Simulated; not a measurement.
# HfS2: the cost of one run

Method: DFT PBE+D3(BJ), scalar-relativistic, plane waves, PAW.

19 further runs of the same task are left out: 19 set aside as unsound or not needed. Runs told in other sessions of the task aren't counted.

### 1 The starting structure

Symmetry: P-3m1, No. 164, trigonal system. Conventional cell: a = 3.401 Å, b = 3.401 Å, c = 32.000 Å, α = 90.00°, β = 90.00°, γ = 120.00°. Around Hf (site symmetry -3m) lie 6 S at 2.38 Å. S (site symmetry 3m) is surrounded by 3 Hf at 2.38 Å.

As a file:

```
CELL_PARAMETERS angstrom
3.40100 0.00000 0.00000
-1.70050 2.94535 0.00000
0.00000 0.00000 32.00000
ATOMIC_POSITIONS crystal
Hf 0.00000 0.00000 0.50000
S 0.33333 0.66667 0.54194
S 0.66667 0.33333 0.45806
```

This is the geometry of the first run shown, built on a cell relaxed beforehand with the same method.

### 2 The scan

Atoms count from 1 in the order of the input.

The lattice constant and the thickness of a sheet are varied, nothing relaxed.

- lattice constant a of the sheet (both vectors scaled alike): 7 values from 3.401 to 3.836 Å
- thickness: height of S2 above S3, all heights scaled alike: 7 values from 2.684 to 3.138 Å

Nothing else is relaxed. Points are written as (first, second).

### 3 The run at (3.401 Å, 2.684 Å)

Along c the cell is not periodic, so the sheet has no images above or below.

Contents of input.yaml:

```yaml
crystal:
  lattice:
    - [3.401, 0.0, 0.0]
    - [-1.7005, 2.9453523983, 0.0]
    - [0.0, 0.0, 32.0]
  atoms:
    - { symbol: Hf, position: [0.0, 0.0, 0.5] }
    - { symbol: S, position: [0.3333333333, 0.6666666667, 0.5419375] }
    - { symbol: S, position: [0.6666666667, 0.3333333333, 0.4580625] }
  periodic: [true, true, false]
basis:
  ecutwfc: 420
kpoints:
  mp_grid: { grid: [9, 9, 1] }
hamiltonian:
  xc: pbe
  pseudopotentials: { kind: paw, paw: { folder: soft_1 } }
  dispersion: d3bj
scf:
  occupations: { method: gaussian, width: 0.02 }
output:
  forces: true
  stress: true
  eigenvalues: true
```

On the command line:

```bash
$ dft run input.yaml --threads 1 --pin off --max-ram 3072MiB --backend cpu --events-out ev --progress --plain --runs-dir out
```

Q: Estimate wall time and peak memory on 1 thread of Arm Neoverse V2, shared host.

About 5.7 s, with a peak of 0.48 GiB.
